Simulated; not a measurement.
Computed with DFT PBE, scalar-relativistic, plane waves, PAW. All cells share a 420 eV cutoff and Γ-centred k meshes spaced at most about 0.3 Å⁻¹ (about 0.25 or finer for metals, 2π included). No spin polarisation.

All energies are static (0 K, no zero-point motion).

Two forms of Hf₂Si₃N were relaxed alike.

A.

```yaml
crystal:
  lattice:
    - [2.94168, 0.00000, 0.00000]
    - [-1.47084, 2.54757, 0.00000]
    - [0.00000, 0.00000, 11.66442]
  atoms:
    - { symbol: Hf, position: [0.33333, 0.66667, 0.69634] }
    - { symbol: Hf, position: [0.66667, 0.33333, 0.30366] }
    - { symbol: Si, position: [0.33333, 0.66667, 0.11310] }
    - { symbol: Si, position: [0.66667, 0.33333, 0.88690] }
    - { symbol: Si, position: [0.00000, 0.00000, 0.50000] }
    - { symbol: N, position: [0.00000, 0.00000, 0.00000] }
```

B.

```yaml
crystal:
  lattice:
    - [2.64387, 1.52644, 3.69272]
    - [-2.64387, 1.52644, 3.69272]
    - [0.00000, -3.05288, 3.69272]
  atoms:
    - { symbol: Hf, position: [0.63041, 0.63041, 0.63041] }
    - { symbol: Hf, position: [0.36959, 0.36959, 0.36959] }
    - { symbol: Si, position: [0.00000, 0.50000, 0.00000] }
    - { symbol: Si, position: [0.50000, 0.00000, 0.00000] }
    - { symbol: Si, position: [0.00000, 0.00000, 0.50000] }
    - { symbol: N, position: [0.00000, 0.00000, 0.00000] }
```

Task: Which would you expect to be lower, and how large is the difference?

Result: A is lower, by 0.30 eV/atom. A has space group P-3m1 (No. 164), 14.6 Å³/atom and no gap on its mesh; B has space group R-3m (No. 166), 14.9 Å³/atom and no gap. The shortest distance is 2.15 Å (Si–N) in A and 2.40 Å (Si–N) in B. In A, Hf has 6 Si at 2.80–2.85 Å and 6 Hf at 2.94 Å; Si on a site of symmetry 3m is surrounded by 3 N at 2.15 Å and 3 Hf at 2.80 Å; N has 6 Si at 2.15 Å; 1 more site not described. In B, around Hf lie 3 Si at 2.72 Å, 1 Hf at 2.89 Å, 6 Si at 3.01 Å, 3 N at 3.08 Å and 3 Hf at 3.16 Å; around Si lie 2 N at 2.40 Å, 4 Si at 2.64 Å, 2 Hf at 2.72 Å and 4 Hf at 3.01 Å; N has 6 Si at 2.40 Å and 6 Hf at 3.08 Å. Both come from invented guesses.

Spin–orbit coupling, which can matter for Hf, is left out. A magnetic state wasn't ruled out in cells without spin, among them P-3m1, R-3m. Cells relaxed within their symmetry can be saddle points.
